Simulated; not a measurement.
# YN: the change of energy above given cell and pressure with volume ratio

Results calculated with an electronic-structure code, not measured. Plane-wave density functional theory, PAW datasets, Gaussian smearing 0.05 eV: equation of state, the given cell scaled in volume with shape and atoms relaxed at each volume.

The cell before it is scaled or strained (space group P6_3/mmc, No. 194):
```
cell vectors (Å)
   3.9891     0.0000     0.0000
  -1.9945     3.4546     0.0000
   0.0000     0.0000     4.8658
atoms (fractions of the cell vectors)
Y   0.66670  0.33330  0.06260
Y   0.33330  0.66670  0.56260
N   0.66670  0.33330  0.56260
N   0.33330  0.66670  0.06260
```

Settings of every row: paw set soft_2; functional PBEsol; spin treatment none; moment partition spheres; spin axis none; wave cutoff 420 eV; k mesh 10x10x6; symmetry use detected.

Atom hubbard u: 0 on all atoms.

Limits: the cell comes from a prototype or a list of computed structures and needn't be the stable phase.

| row | volume ratio | V (Å³/atom) | energy above given cell (meV per atom) | pressure (GPa) |
| --- | --- | --- | --- | --- |
| 1 | 0.96 | 16.093 | 12.47 | 6.153 |
| 2 | 0.98 | 16.429 | ? | ? |
| 3 | 1 | 16.764 | 0 | 0.013 |
| 4 | 1.02 | 17.099 | 2.78 | -2.617 |
| 5 | 1.04 | 17.434 | 10.76 | -4.991 |

Question: what energy above given cell and pressure should row 2 give?

Worked fit of energy above given cell. Take u = (V_r/V)^(2/3) − 1 with V_r = 16.931 Å³ an atom, which is twice the finite (Eulerian) strain; such expansions in the strain, on which the Birch-Murnaghan equation of state is built, carry the rest volume and the bulk modulus. The shown rows have u = 0.03442, 0.00663, -0.00656, -0.01933. Least squares give energy above given cell = 0.698 − 210.5 × u + 16051.1 × u² meV per atom; a straight line predicts inner rows, each left out in turn, worse (root mean square 7.1 against 0.022 meV per atom). The rows lie off it by 0.00, -0.01, 0.01, 0.00. Its lowest point lies at u = 0.0066, or V = 16.77 Å³ an atom, and the curvature there gives the bulk modulus with shape and atoms relaxed, B = (4/9)(1 + u)² E″(u)/V = 138 GPa. The withheld row has u = 0.02027, so the fit gives 0.698 − 210.5 × (0.02027) + 16051.1 × (0.02027)² = 3.03 meV per atom.

The calculation gave 3.02 meV per atom. The fit lies 0.01 meV per atom (0.08 % of the column's range) above it, one unit of the last digit.

Worked fit of pressure. Take u = (V_r/V)^(2/3) − 1 with V_r = 16.931 Å³ an atom, which is twice the finite (Eulerian) strain; such expansions in the strain, on which the Birch-Murnaghan equation of state is built, carry the rest volume and the bulk modulus. The shown rows have u = 0.03442, 0.00663, -0.00656, -0.01933. Least squares give pressure = −1.3318 + 199.419 × u + 523.99 × u² GPa; a straight line predicts inner rows, each left out in turn, worse (root mean square 0.23 against 0.00097 GPa). All shown rows lie on it to the printed digit. The pressure vanishes at u = 0.0066, or V = 16.77 Å³ an atom, and there the bulk modulus with shape and atoms relaxed is B = −V dP/dV = (2/3)(1 + u) dP/du = 138 GPa. The withheld row has u = 0.02027, so the fit gives −1.3318 + 199.419 × (0.02027) + 523.99 × (0.02027)² = 2.926 GPa.

The calculation gave 2.927 GPa. The fit lies 0.001 GPa (0.009 % of the column's range) below it, one unit of the last digit.

Wall-clock times with 4 atoms in the input, where recorded: PBEsol fixed-volume relaxation (4 runs), 9.4 to 10 s each; PBEsol single point, 19 s. They ran on 4 threads (processor not recorded). The times give a sense of scale, and aren't a controlled comparison. The program was a development build.
